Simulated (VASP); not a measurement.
# Sn (P6_3/mmc) in VASP: notebook, part 2 of 3

VASP 6.6.1. Earlier steps stand in the parts before.

### Step 3. Single point, PBE

This run uses another cell than the first one, of 38.21 Å³/atom, 1.124 times its volume.

INCAR reads:

```
PREC     = Accurate       # precision mode
ENCUT    = 520            # plane-wave cutoff, eV
EDIFF    = 1E-6           # SCF threshold, eV
ISMEAR   = 0              # smearing method
SIGMA    = 0.1            # smearing width, eV
LREAL    = F              # projectors in reciprocal space
LASPH    = T              # aspherical terms in the spheres
NELM     = 100            # most SCF steps
ALGO     = Normal         # electronic algorithm
ISIF     = 2              # what is computed and relaxed
LWAVE    = F              # write WAVECAR
LCHARG   = F              # write CHGCAR
GGA      = PE             # functional
NBANDS   = 36             # bands
```

KPOINTS reads:

```
regular mesh
0
Gamma
  6 6 2
```

POSCAR reads:

```
Sn
1.0
    4.0166735406      0.0000000000      0.0000000000
   -2.0083367703      3.4785413248      0.0000000000
    0.0000000000      0.0000000000     10.9397206186
Sn
4
Direct
    0.0000000000      0.0000000000      0.2500000000
    0.0000000000      0.0000000000      0.7500000000
    0.3333333333      0.6666666667      0.7500000000
    0.6666666667      0.3333333333      0.2500000000
```

Potentials or basis: VASP PAW PBE potentials, release 64 (Sn_d).

Started as:

```sh
> cat potpaw_PBE.64/Sn_d/POTCAR > POTCAR
> mpirun -np 1 vasp_std > vasp.out
```

OUTCAR:

```text
PREC = Accurate
   ENCUT = 520
   EDIFF = 1E-6
   ISMEAR = 0
   LREAL = F
   LASPH = T
   NELM = 100
   ISIF = 2
   GGA = PE

 ion  position               nearest neighbor table
   1  0.000  0.000  0.250-   4 2.32   4 2.32   4 2.32
   2  0.000  0.000  0.750-   3 2.32   3 2.32   3 2.32
   3  0.333  0.667  0.750-   2 2.32   2 2.32   2 2.32
   4  0.667  0.333  0.250-   1 2.32   1 2.32   1 2.32

  LATTYP: Found a hexagonal cell.
 ALAT       =     4.0166735406
 C/A-ratio  =     2.7235772357

  Lattice vectors:

 A1 = (   4.0166735406,   0.0000000000,   0.0000000000)
 A2 = (  -2.0083367703,   3.4785413248,   0.0000000000)
 A3 = (   0.0000000000,   0.0000000000,  10.9397206186)

Analysis of symmetry for initial positions (statically):
=====================================================================
 Subroutine PRICEL returns:
 Original cell was already a primitive cell.

 Routine SETGRP: Setting up the symmetry group for a
 hexagonal supercell.

 Subroutine GETGRP returns: Found 24 space group operations
 (whereof 12 operations were pure point group operations)
 out of a pool of 24 trial point group operations.

The static configuration has the point symmetry D_3d.
 The point group associated with its full space group is D_6h.

Analysis of symmetry for dynamics (positions and initial velocities):
=====================================================================
 Subroutine PRICEL returns:
 Original cell was already a primitive cell.

 Routine SETGRP: Setting up the symmetry group for a
 hexagonal supercell.

 Subroutine GETGRP returns: Found 24 space group operations
 (whereof 12 operations were pure point group operations)
 out of a pool of 24 trial point group operations.

The dynamic configuration has the point symmetry D_3d.
 The point group associated with its full space group is D_6h.

 Subroutine INISYM returns: Found 24 space group operations
 (whereof 12 operations are pure point group operations),
 and found     1 'primitive' translations

----------------------------------------------------------------------------------------

                                     Primitive cell

  volume of cell :     152.8516

  direct lattice vectors                    reciprocal lattice vectors
     4.016673541  0.000000000  0.000000000     0.248962230  0.143738410  0.000000000
    -2.008336770  3.478541325  0.000000000     0.000000000  0.287476820  0.000000000
     0.000000000  0.000000000 10.939720619     0.000000000  0.000000000  0.091410013

  length of vectors
     4.016673541  4.016673541 10.939720619     0.287476820  0.287476820  0.091410013

  position of ions in fractional coordinates (direct lattice)
     0.000000000  0.000000000  0.250000000
     0.000000000  0.000000000  0.750000000
     0.333333333  0.666666667  0.750000000
     0.666666667  0.333333333  0.250000000

  ion indices of the primitive-cell ions
   primitive index   ion index
                 1           1
                 2           2
                 3           3
                 4           4

----------------------------------------------------------------------------------------

 KPOINTS: regular mesh

Automatic generation of k-mesh.
 Grid dimensions read from file:
 generate k-points for:    6    6    2

[... 25 lines left out ...]
  0.333333  0.166667  0.000000     12.000000
  0.333333  0.333333  0.000000      2.000000
  0.000000  0.000000  0.500000      1.000000
  0.166667  0.000000  0.500000      6.000000
  0.333333  0.000000  0.500000      6.000000
  0.500000  0.000000  0.500000      3.000000
  0.166667  0.166667  0.500000      6.000000
  0.333333  0.166667  0.500000     12.000000
  0.333333  0.333333  0.500000      2.000000
   k-points           NKPTS =     14   k-points in BZ     NKDIM =     14   number of bands    NBANDS=     36
   number of dos      NEDOS =    301   number of ions     NIONS =      4
   total plane-waves  NPLWV =  75600
   dimension x,y,z NGX =    30 NGY =   30 NGZ =   84
   dimension x,y,z NGXF=    60 NGYF=   60 NGZF=  168
   ions per type =               4
   NGX,Y,Z   is equivalent  to a cutoff of  12.42, 12.42, 12.77 a.u.
   NGXF,Y,Z  is equivalent  to a cutoff of  24.83, 24.83, 25.53 a.u.
 SYSTEM =  unknown system
   PREC   = accura    normal or accurate (medium, high low for compatibility)
   ISTART =      0    job   : 0-new  1-cont  2-samecut
   ICHARG =      2    charge: 1-file 2-atom 10-const
   ISPIN  =      1    spin polarized calculation?
   LNONCOLLINEAR =      F non collinear calculations
   LSORBIT =      F    spin-orbit coupling
   LASPH  =      T    aspherical Exc in radial PAW
   ENCUT  =  520.0 eV  38.22 Ry    6.18 a.u.   7.47  7.47 20.34*2*pi/ulx,y,z
   NELM   =    100;   NELMIN=  2; NELMDL= -5     # of ELM steps
   EDIFF  = 0.1E-05   stopping-criterion for ELM
   LREAL  =      F    real-space projection
   EDIFFG = 0.1E-04   stopping-criterion for IOM
   NSW    =      0    number of steps for IOM
   IBRION =     -1    ionic relax: 0-MD 1-quasi-New 2-CG
   NFREE  =      0    steps in history (QN), initial steepest desc. (CG)
   ISIF   =      2    stress and relaxation
   ISYM   =      2    0-nonsym 1-usesym 2-fastsym
   POTIM  = 0.5000    time-step for ionic-motion
   TEBEG  =    0.0;   TEEND  =   0.0 temperature during run
   PSTRESS=    0.0 pullay stress
   NELECT =      56.0000    total number of electrons
   NUPDOWN=      -1.0000    fix difference up-down
   EMIN   =  10.00;   EMAX   =-10.00  energy-range for DOS
   EFERMI =   0.00;   METHOD = LEGACY
   ISMEAR =     0;   SIGMA  =   0.10  broadening in eV -4-tet -1-fermi 0-gaus
   EFERMI_NEDOS =   21; number of points for ismear=-14 and -15
   IALGO  =     38    algorithm
   IMIX   =      4    mixing-type and parameters
     AMIX     =   0.40;   BMIX     =  1.00
     AMIX_MAG =   1.60;   BMIX_MAG =  1.00
  volume/ion in A,a.u.               =      38.21       257.87
  Fermi-wavevector in a.u.,A,eV,Ry     =   1.171424  2.213671 18.670386  1.372235
  Thomas-Fermi vector in A             =   2.307868
   LORBIT       =      0    0 simple, 1 ext, 2 COOP (PROOUT), +10 PAW based schemes
   GGA     = PE    functional components
   LHFCALC =     F    Hartree Fock is set to
   AEXX    =    0.0000 exact exchange contribution
   IVDW    =     0    specifies the selected vdW correction
   LEPSILON=     F    determine dielectric tensor
   LRPA    =     F    only Hartree local field effects (RPA)
 non-spin polarized calculation
 Gauss-broadening in eV      SIGMA  =   0.10
  energy-cutoff  :      520.00
  volume of cell :      152.85
 maximum number of plane-waves:      4148
 NGX is ok and might be reduce to    30
   NGX = 15   NGY = 15   NGZ = 41

 number of electron      55.9999966 magnetization

 Free energy of the ion-electron system (eV)
  ---------------------------------------------------
  ext. energy  EPLUGINS =         0.00000000
  ---------------------------------------------------
  free energy    TOTEN  =        -6.44591525 eV

  energy without entropy =       -6.43654226  energy(sigma->0) =       -6.44122876

 E-fermi :   4.5898     XC(G=0):  -7.8159

 val. band max:        4.5872165652   @ k =   0.3333   0.3333   0.5000
 cond. band min:       4.5977176781   @ k =   0.3333   0.3333   0.5000
 fundamental gap:      0.0105011129
 Fermi energy:         4.5897641687

 k-point     1 :       0.0000    0.0000    0.0000
  band No.  band energies     occupation
      1     -18.2399      2.00000
      2     -18.2397      2.00000
      3     -18.1057      2.00000
      4     -18.1057      2.00000
      5     -18.1057      2.00000
      6     -18.1057      2.00000
[... 535 lines left out ...]
     35      11.3509      0.00000
     36      11.3511      0.00000

------------------------ aborting loop because EDIFF is reached ----------------------------------------

  FORCE on cell =-STRESS in cart. coord.  units (eV):
  Direction    XX          YY          ZZ          XY          YZ          ZX
  --------------------------------------------------------------------------------------
  -------------------------------------------------------------------------------------
  Total       47.4573060     47.4573060     -0.2490590      0.0000000      0.0000000      0.0000000
  in kB      497.4434655    497.4434655     -2.6106158      0.0000000      0.0000000      0.0000000
  external PRESSURE =     330.7587717 kB  Pullay stress =       0.0000000 kB

 VOLUME and BASIS-vectors are now :
 -----------------------------------------------------------------------------
  energy-cutoff  :      520.00
  volume of cell :      152.85
      direct lattice vectors                 reciprocal lattice vectors
     4.016673541  0.000000000  0.000000000     0.248962230  0.143738410  0.000000000
    -2.008336770  3.478541325  0.000000000     0.000000000  0.287476820  0.000000000
     0.000000000  0.000000000 10.939720619     0.000000000  0.000000000  0.091410013

 POSITION                                       TOTAL-FORCE (eV/Angst)
 -----------------------------------------------------------------------------------
      0.00000      0.00000      2.73493        -0.000000      0.000000     -0.000000
      0.00000      0.00000      8.20479         0.000000     -0.000000     -0.000000
     -0.00000      2.31903      8.20479        -0.000000      0.000000      0.000000
      2.00834      1.15951      2.73493         0.000000      0.000000     -0.000000
 -----------------------------------------------------------------------------------
    total drift:                                0.000000      0.000000      0.000000

  FREE ENERGIE OF THE ION-ELECTRON SYSTEM (eV)
  ---------------------------------------------------
  free  energy   TOTEN  =        -6.4459152534 eV

  energy  without entropy=       -6.4365422574  energy(sigma->0) =       -6.44122876
```

Wall time 76 s (1 thread of AMD EPYC 7R13 (Zen 3), shared host); peak memory 0.24 GiB.

What came out:

| Quantity | Value |
| --- | --- |
| Free energy | -6.4459 eV |
| Pressure | 33.1 GPa |
| Band gap on the k mesh | none (metal or under the smearing width) |

Stress tensor (GPa, compression positive):
```
49.74  0.00  0.00
 0.00 49.74  0.00
 0.00  0.00 -0.26
```

Levels at points of the mesh, in eV from the Fermi level:
| k point | band 26 | band 27 | band 28 | band 29 | band 30 | band 31 |
| --- | --- | --- | --- | --- | --- | --- |
| (0.00, 0.00, 0.00) | -0.44 | -0.43 | -0.43 | 2.04 | 2.37 | 2.42 |
| (0.50, 0.00, 0.00) | -2.89 | -1.34 | -1.06 | 0.76 | 1.06 | 1.57 |
| (0.00, 0.00, 0.50) | -0.44 | -0.44 | -0.44 | 2.39 | 2.39 | 3.20 |
| (0.50, 0.00, 0.50) | -2.91 | -1.18 | -1.18 | 0.82 | 0.82 | 1.62 |

Caveat: the pressure on the cell as given is tens of GPa.

[end of part 2 of 3]
